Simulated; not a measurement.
Trial structure of ErSbRh3, not yet relaxed:

```yaml
crystal:
  lattice:
    - [4.48040, 0.00000, 0.00000]
    - [0.00000, 4.48040, 0.00000]
    - [0.00000, 0.00000, 4.68110]
  atoms:
    - { symbol: Er, position: [0.00000, 0.00000, 0.00000] }
    - { symbol: Sb, position: [0.50000, 0.50000, 0.00000] }
    - { symbol: Rh, position: [0.00000, 0.50000, 0.00000] }
    - { symbol: Rh, position: [0.50000, 0.00000, 0.00000] }
    - { symbol: Rh, position: [0.00000, 0.00000, 0.50000] }
```

The calculation used DFT PBE, scalar-relativistic, plane waves, PAW, and for the lanthanide a 4f-in-core norm-conserving potential. Settings: cutoff 770 eV, Γ-centred mesh 4×4×4 on the computed 5-atom cell, Gaussian smearing of 0.10 eV; no spin polarisation.

The zero of energy is the elements' standard structures at the same level; no fitted shifts are applied.

Q: What does a single point on this coarse mesh give?

A: The pressure is 64.4 GPa (the mean over three directions, positive in compression), the largest force is 0.00 eV/Å (symmetry fixes the atoms), and the energy is +2.01 eV/atom against the elements. The shortest distance is 2.24 Å.

Q: How much does it gain on relaxing, and where does it end?

A: Relaxing gains about 1.4 eV/atom (the start's value is from the coarse mesh, so the gain is rough) in 10 ionic steps and ends at +0.65 eV/atom on the finer mesh. The symmetry stays P4/mmm (No. 123). The volume per atom grows by 42.3 %, from 18.8 to 26.8 Å³. The shortest distance goes from 2.24 Å (Er–Rh and Sb–Rh) to 2.47 Å (Er–Rh). Conventional cell: a = 5.199 Å, c = 4.949 Å. Er is surrounded by 6 Rh at 2.47–2.60 Å; around Sb lie 4 Rh at 2.60 Å and 4 Er at 3.68 Å; around Rh on a site of symmetry mmm lie 2 Er at 2.60 Å and 2 Sb at 2.60 Å; 1 more site not described.

The last run used an 8×8×8 mesh for its 5-atom cell and Gaussian smearing of 0.10 eV. These runs have no spin–orbit coupling, which can matter for Sb. Trial moments died out on the coarse mesh, so the last step has no spin; another magnetic start might hold. The relaxation can't lower the symmetry of the start. A structure relaxed within its symmetry needn't be a true minimum. Another cell of ErSbRh3 relaxed alike, in Pm-3m, lies 0.50 eV/atom lower, so this cell isn't the stable form at this level.

The lanthanide is trivalent by construction, without f bands, f moments or other valences. The reference runs of the other elements, and any phases without the lanthanide, used 420 eV, which shifts energies against them by under 10 meV/atom. The lanthanide's reference is the lowest of its hcp, dhcp and fcc cells.

Wall time of the runs with 5 atoms in the input, where recorded: PBE single point (2 runs), 12 to 73 s each; PBE cell relaxation (3 runs), 82 s to 4.3 min each. They ran on one thread of Arm Neoverse V1. Launch command: `dft run input.yaml --threads 1 --pin off --max-ram 2560MiB --backend cpu --events-out ev --progress --plain --runs-dir out`. This isn't a like-for-like benchmark. The hosts were shared with other jobs. The program was a development build.
